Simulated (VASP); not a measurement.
Runs of VASP 6.6.1 on B. Symmetry: P6/mmm, No. 191, hexagonal system. The conventional cell has a = 2.890 Å, b = 2.890 Å, c = 2.843 Å, α = 90.00°, β = 90.00°, γ = 120.00°. B (site symmetry 6/mmm) has 12 B at 2.19 Å as nearest neighbours. B (site symmetry -6m2) has 3 B at 1.67 Å as nearest neighbours. This isn't the form of B at room conditions, which is rhombohedral.

```csv
cell,k mesh,gap on the mesh (eV),pressure (GPa)
"P6/mmm, 6.85 Å³/atom",14 × 14 × 13,none,-8.4
"P6/mmm, 5.8 Å³/atom",14 × 14 × 13,none,38.6
"P6/mmm, 6.33 Å³/atom",14 × 14 × 13,none,(a)
"P6/mmm, 6.59 Å³/atom",17 × 17 × 15,none,0.3
```

Alike in all rows: task single point; level PBEsol; potentials or basis VASP PAW PBE potentials, release 64 (B); no spin polarisation; cutoff (eV) 520; smearing fermi-dirac 0.1 eV.

Task: Fill in the values left out.

Result: (a) 10.8.

Caveats: the PAW data sets were made with another functional, which shifts forces and pressure a little; the pressure on the cell as given is tens of GPa (some runs).

A gap of «none» marks a metal or a gap under the smearing width.

Cost: 4 timed runs behind this (PBEsol single point; inputs of 3 atoms) took 16 to 28 s of wall time each, on one MPI rank of Intel Xeon Platinum 8375C (Ice Lake). Launch command: `mpirun -np 1 vasp_std > vasp.out`. The hosts were shared with other jobs, which can slow a run.
